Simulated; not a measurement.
Computed with DFT PBE, scalar-relativistic, plane waves, PAW. Cutoff 420 eV, Γ-centred meshes of about 0.25 Å⁻¹ or finer for metals and 0.3 Å⁻¹ for insulators (2π included), Gaussian smearing. No spin polarisation.

All energies are static (0 K, no zero-point motion).

Compare these two cells of Lu₃AlAs₄, each relaxed at this level.

A.

```yaml
crystal:
  lattice:
    - [-2.82552, 2.82552, 5.61749]
    - [2.82552, -2.82552, 5.61749]
    - [2.82552, 2.82552, -5.61749]
  atoms:
    - { symbol: Lu, position: [0.25000, 0.75000, 0.50000] }
    - { symbol: Lu, position: [0.50000, 0.50000, 0.00000] }
    - { symbol: Lu, position: [0.75000, 0.25000, 0.50000] }
    - { symbol: Al, position: [0.00000, 0.00000, 0.00000] }
    - { symbol: As, position: [0.00000, 0.50000, 0.50000] }
    - { symbol: As, position: [0.24055, 0.24055, 0.00000] }
    - { symbol: As, position: [0.50000, 0.00000, 0.50000] }
    - { symbol: As, position: [0.75945, 0.75945, 0.00000] }
```

B.

```yaml
crystal:
  lattice:
    - [3.97641, 0.00000, 0.00000]
    - [0.00000, 3.97641, 0.00000]
    - [0.00000, 0.00000, 11.29728]
  atoms:
    - { symbol: Lu, position: [0.50000, 0.50000, 0.75153] }
    - { symbol: Lu, position: [0.00000, 0.00000, 0.50000] }
    - { symbol: Lu, position: [0.50000, 0.50000, 0.24847] }
    - { symbol: Al, position: [0.00000, 0.00000, 0.00000] }
    - { symbol: As, position: [0.00000, 0.00000, 0.24232] }
    - { symbol: As, position: [0.50000, 0.50000, 0.00000] }
    - { symbol: As, position: [0.00000, 0.00000, 0.75768] }
    - { symbol: As, position: [0.50000, 0.50000, 0.50000] }
```

Question: Which placement of the atoms is lower in energy, and by how much?

Answer: B is lower, by 16 meV/atom. The two share one framework of sites and differ in which element sits where. A has Lu and Al ordered on rock salt sites, space group I4/mmm (No. 139), 22.4 Å³/atom and no gap on its mesh; B has Lu and Al ordered on rock salt sites, space group P4/mmm (No. 123), 22.3 Å³/atom and no gap. Counting As atoms around Al and Lu (those within 1.25 times the shortest such distance or 1.15 times the sum of covalent radii), A and B both have Lu 6, Al 6. In A, Lu on a site of symmetry -4m2 is surrounded by 6 As at 2.81–2.83 Å; Al has 6 As at 2.70–2.83 Å; around As on a site of symmetry mmm lie 4 Lu at 2.81–2.83 Å and 2 Al at 2.83 Å; 2 more sites not described. In B, Lu on a site of symmetry 4mm is surrounded by 6 As at 2.81–2.84 Å; Al is surrounded by 6 As at 2.74–2.81 Å; As on a site of symmetry 4mm has 1 Al at 2.74 Å and 5 Lu at 2.81–2.91 Å; 3 more sites not described. Both come from trial cells of a structure search.

The k mesh leaves some 4 meV/atom of noise in the energy of each metallic cell. With atoms moved at random, B (by 5 meV/atom) fell into a lower structure. A had no clear such test and can be a saddle point.

Wall time of the runs, where recorded: PBE cell relaxation (2 runs, 8 atoms), 5.8 to 6.5 min each on one thread; PBE phonon run, 15 min on 3 threads. They ran on Arm Neoverse V1. Launch command of the longest: `dft run input.yaml --threads 3 --pin off --max-ram 7680MiB --backend cpu --events-out ev --progress --plain --runs-dir out`. The times give a sense of scale, and aren't a controlled comparison. The hosts were shared with other jobs. The program was a development build.
